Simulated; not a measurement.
## Relaxing gold (A15)

The calculation used an electronic-structure code, DFT, BLYP, plane waves (420 eV) with PAW, scalar-relativistic. (PAW data from PBE, frozen cores regenerated.)

k-point mesh 5×5×5, Fermi-Dirac smearing 0.1 eV, no spin polarisation. Cell and atoms relax.

Starting structure:

```yaml
crystal:
  lattice:
    - [5.1382604225, 0.0, 0.0]
    - [0.0, 5.1382604225, 0.0]
    - [0.0, 0.0, 5.1382604225]
  atoms:
    - { symbol: Au, position: [0.0, 0.0, 0.0] }
    - { symbol: Au, position: [0.5, 0.5, 0.5] }
    - { symbol: Au, position: [0.25, 0.0, 0.5] }
    - { symbol: Au, position: [0.75, 0.0, 0.5] }
    - { symbol: Au, position: [0.5, 0.25, 0.0] }
    - { symbol: Au, position: [0.5, 0.75, 0.0] }
    - { symbol: Au, position: [0.0, 0.5, 0.25] }
    - { symbol: Au, position: [0.0, 0.5, 0.75] }
hamiltonian:
  xc: blyp
  pseudopotentials:
    kind: paw
    paw:
      Au: "pseudopotentials/Au.paw"
basis:
  ecutwfc: 420
  fft_grid_basis: typed
kpoints:
  mp_grid: { grid: [5, 5, 5], shift: [0, 0, 0] }
magnetization:
  spin_polarized: false
scf:
  occupations: { method: fermi_dirac, width: 0.1 }
relax:
  max_steps: 60
  f_tol: 0.01
  cell: {}
output:
  write_density: true
  write_potential: true
  elf: true
  volumetric_format: npy
```

Task: What cell does the relaxation end in?

Result: Pm-3n with a = 5.441 Å; 20.13 Å³ per atom against 16.96 at the start (18.7 %).

Task: How much energy does the relaxation gain?

Result: 220.4 meV per atom.

Run time: the BLYP relaxation behind this (8 atoms in its input) took 12 s of wall time on 4 threads of Arm Neoverse V1, with a peak memory of 0.62 GiB. The command was `dft run input.yaml --threads 4 --pin off --max-ram 8192MiB --backend cpu --events-out ev --progress --plain --runs-dir out`. The host was shared, so the time is rough. The program was a development build.
